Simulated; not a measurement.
An input:

```yaml
crystal:
  lattice:
    - [4.5502851155, 0.0, 0.0]
    - [0.0, 4.5502851155, 0.0]
    - [0.0, 0.0, 4.5502851155]
  atoms:
    - { symbol: Fe, position: [0.0, 0.0, 0.0], spin: 2.5 }
    - { symbol: Fe, position: [0.5, 0.5, 0.5], spin: 2.5 }
    - { symbol: Fe, position: [0.25, 0.0, 0.5], spin: 2.5 }
    - { symbol: Fe, position: [0.75, 0.0, 0.5], spin: 2.5 }
    - { symbol: Fe, position: [0.5, 0.25, 0.0], spin: 2.5 }
    - { symbol: Fe, position: [0.5, 0.75, 0.0], spin: 2.5 }
    - { symbol: Fe, position: [0.0, 0.5, 0.25], spin: 2.5 }
    - { symbol: Fe, position: [0.0, 0.5, 0.75], spin: 2.5 }
hamiltonian:
  xc: lda
  pseudopotentials:
    kind: paw
    paw:
      Fe: "pseudopotentials/Fe.paw"
basis:
  ecutwfc: 420
  fft_grid_basis: typed
kpoints:
  mp_grid: { grid: [6, 6, 6], shift: [0, 0, 0] }
magnetization:
  spin_polarized: true
scf:
  occupations: { method: fermi_dirac, width: 0.05 }
relax:
  max_steps: 60
  f_tol: 0.01
  cell: {}
```

Output

```
Warning: the record states the generating functional pbe (its physics header spells it `PBE`), which answers neither for hamiltonian.xc's functional nor for the lda family's — results may be inconsistent (PPs are generated against a specific XC)
Engine: dft, x86_64-unknown-linux-gnu
Pseudopotentials: kind: paw
Pseudopotential: Fe, paw, valence charge 16, recommended cutoff 420 eV (normal) 
Functional definition: SPW92
  exchange = slater_x
  correlation = pw_c
Crystal: 8 atoms, lattice volume = 94.214 Å³
Basis set: ecut = 420 eV, 1839 PW (Γ)
Bands: 89, of which v1, the nominal top of the filled ones, is band 64 counted from 1 (63 counted from 0)
Symmetry: 48 space group operations
Space group: Pm-3n (ITA 223), of the structure as read, at distance tolerance 4.6e-5 Å
Magnetic group: BNS 223.104 (UNI 1606), of the structure as read, at distance tolerance 4.6e-5 Å
k-points: 20 of 216
Non-local potential: Fe, projectors of the file, l = 0: 3, l = 1: 2, l = 2: 3, l = 3: 1
PAW form: soft (Blöchl's): semilocal exchange-correlation on the pseudo side does not see the compensation charge
PAW frozen core: Fe, regenerated for the run's functional, and the local potential with it (the file was generated under x = pbe(κ = 0.804, μ = 0.2195149727645171), c = pbe(β = 0.06672455060314922))
PAW one-centre angular grid: Fe, 590 points (default); XC on 64 Gauss nodes
Initial density: superposition of atomic densities (chi_scale 0.1, normalization cell)
Starting moments: Σ|m| = 20 μB on 8 of 8 sites
Initial wavefunctions: pseudopotential atomic-orbital guess
Functional: x = slater, c = lda
SCF iter   1: F=—  HF=-35358.121824 eV  |F-HF|=—  |Δ(HF+E_count)|=         —  Δρ=7.41e-2 (↑7.09e-2 ↓7.41e-2)  dr2=1.15e1  dr2_m=4.21e-1  M=17.191 μB ∫|m|=17.502 μB  β_m=0.30  ethr=3.10e-3  ⟨swp⟩=5.2  Hψ=11110  notcnv=0  defer=69
Mixer restart at iter 1: flushing history
spin=Collinear: Kerker preconditioning applied to the charge; magnetization (m = ρ↑ − ρ↓) channel mixes plain (no charge-response kernel on spin).
SCF iter   2: F=—  HF=-35354.208777 eV  |F-HF|=—  |Δ(HF+E_count)|=    3.91e0  Δρ=3.66e-2 (↑1.72e-2 ↓3.66e-2)  dr2=1.34e0  dr2_m=2.78e-1  M=17.598 μB ∫|m|=17.961 μB  β_m=0.37  ethr=3.10e-3  ⟨swp⟩=2.5  Hψ=5942  notcnv=0  defer=345
SCF iter   3: F=—  HF=-35355.869216 eV  |F-HF|=—  |Δ(HF+E_count)|=    1.66e0  Δρ=1.30e-2 (↑1.26e-2 ↓1.30e-2)  dr2=6.28e-2  dr2_m=1.17e-1  M=17.626 μB ∫|m|=18.077 μB  β_m=0.60  ethr=1.04e-3  ⟨swp⟩=2.0  Hψ=4468  notcnv=0  defer=348
SCF iter   4: F=—  HF=-35357.892092 eV  |F-HF|=—  |Δ(HF+E_count)|=         —  Δρ=1.04e-2 (↑7.68e-3 ↓1.04e-2)  dr2=1.32e-1  dr2_m=3.35e-2  M=17.195 μB ∫|m|=17.731 μB  β_m=0.60  ethr=4.90e-5  ⟨swp⟩=2.9  Hψ=6997  notcnv=0  defer=355
Mixer restart at iter 4: flushing history
...
relax step   8: F+E_penalty+E_count = -35358.93348928 eV  Δ(F+E_penalty+E_count) = +1.064e-4 eV  max|allowed force component| = 7.604e-17 eV/Å  Δτ_max = 0.0000 Å  P = +0.001 GPa  Ω = 84.033 Å³  stress off target by 1.01e-3 GPa  SCF on the basis re-selected at this cell (its energy is not comparable with the rows above)  (8 SCF iters)
basis re-selected at this cell: Δ(F+E_penalty+E_count) = +1.064e-4 eV, ΔP = -0.001 GPa vs the last step (what re-selecting the basis moved, of the pressure what is left beyond the Pulay correction that the steps carried, after the strain that the cell walked since its last selection, with what the two solves' SCF thresholds leave and, on support functions, any second-order correction that the steps lacked; it is no measure of the basis error at this ecutwfc). This SCF's stress stands 1.01e-3 GPa from its target on what of the cell is left free (relax.cell.stress_tol is 5.00e-2 GPa) and its largest allowed force component is 7.60e-17 eV/Å (relax.f_tol is 1.00e-2 eV/Å): within both
SCF converged after 8 iterations
Magnetization: 15.3889 μB (71.6944 up, 56.3056 down)
Absolute magnetization: 15.7647 μB (∫|ρ↑−ρ↓|, with the PAW one-centre terms)
Spin contamination: 0.1307 ħ² per cell (⟨S²⟩ above its minimum at these occupations)
Per-site moments (μB) at R_I (Å): [(1.7418292891145175, 1.0100235969448237), (1.741829289114516, 1.0100235969448237), (1.954620958872942, 0.9033925686589899), (1.954620958872941, 0.9033925686589899), (1.9546209588729444, 0.9033925686589899), (1.954620958872944, 0.9033925686589899), (1.9546209588729424, 0.9033925686589899), (1.9546209588729426, 0.9033925686589899)]
Free energy (F): -35358.933489 eV
Harris-Foulkes:  -35358.933489 eV  (|F-HF|=1.46e-11)
Internal energy: -35358.831454 eV  (E = F + TS)
E sigma→0 (E₀):  -35358.882471 eV
Entropy (-TS):   -0.102036 eV (-12.754 meV/atom)
Fermi energy:    20.055825 eV
--- Per-component energies (eV) ---
  E_band       = -1498.019288
  E_kinetic    = 2833.193853
  E_local      = -15859.420087  (includes V_loc(G=0)·N_el)
  E_nonlocal   = 1771.497776
  E_hartree    = 6682.402577
  E_xc         = -945.795807
  E_vxc        = -1224.213607  (∫ρ·V_xc dr)
  E_paw        = -10441.687391  (= ΣΔE_a)
  E_vpaw       = -2383.888238  (= ΣTr[D̂ρ^β])
  E_aug_tail   = 0.006360  (compensation charges beyond the density's cutoff)
  E_ewald      = -19402.241020
  E_core_change = 3.212285  (= ΣΔE_core)
  E_smearing   = -0.102036  (= −TS)
  E_closure    = 0.000000  (closes the sum)
  Σ components = -35358.933489   (vs F -35358.933489, Δ=0.00e0)
--- Forces (eV/Å), atoms counted from 1 ---
  atom   1  Fe     0.00000000    -0.00000000     0.00000000
  atom   2  Fe     0.00000000    -0.00000000    -0.00000000
  atom   3  Fe    -0.00000000    -0.00000000    -0.00000000
  atom   4  Fe     0.00000000     0.00000000     0.00000000
  atom   5  Fe     0.00000000     0.00000000    -0.00000000
  atom   6  Fe    -0.00000000    -0.00000000     0.00000000
  atom   7  Fe    -0.00000000     0.00000000    -0.00000000
  atom   8  Fe     0.00000000    -0.00000000     0.00000000
  max |Σ_I F_I| component: 5.78e-17 eV/Å
--- Stress (GPa, compression-positive) ---
        0.001012       0.000000       0.000000
        0.000000       0.001012      -0.000000
        0.000000      -0.000000       0.001012
  P = ⅓ Tr σ = 0.0010 GPa (0.010 kbar)
--- Relaxed structure (6 steps of the walk, 6 accepted, 2 SCFs on fresh bases) ---
  F+E_penalty+E_count = -35358.93348928 eV   max|allowed force component| = 7.604e-17 eV/Å   (the final SCF, on the basis selected at the relaxed cell)
  cell:  # Å, volume = 84.0326 Å³
    - [4.380085181376921, 1.883800226853765e-33, 2.0222264416065973e-33]
    - [1.3702189083505021e-33, 4.380085181376921, -1.925929944387236e-34]
    - [1.1234591342258875e-33, -1.925929944387236e-34, 4.380085181376921]
  atoms:
    - { symbol: Fe, position: [2.718674874533506e-34, -1.9195265796855811e-34, 3.857791001377856e-36] }
    - { symbol: Fe, position: [0.5, 0.5, 0.5] }
    - { symbol: Fe, position: [0.25, 1.791117250639719e-35, 0.5] }
    - { symbol: Fe, position: [0.7500000000000001, 1.748681549624562e-34, 0.5] }
    - { symbol: Fe, position: [0.5, 0.25, 4.5301488616179946e-35] }
    - { symbol: Fe, position: [0.5, 0.7500000000000001, 2.3256968608306467e-35] }
    - { symbol: Fe, position: [-5.040996168237951e-34, 0.5, 0.25] }
    - { symbol: Fe, position: [-4.529563304055286e-34, 0.5, 0.7500000000000001] }
```

Command:

```sh
dft run input.yaml --threads 4 --pin off --max-ram 8192MiB --backend cpu --events-out ev --progress --plain --runs-dir out
```

On 4 threads of Intel(R) Xeon(R) 6975P-C (Granite Rapids) (shared host) this took about 38 s of wall time and 140 s of CPU time, with 0.66 GiB at the peak.
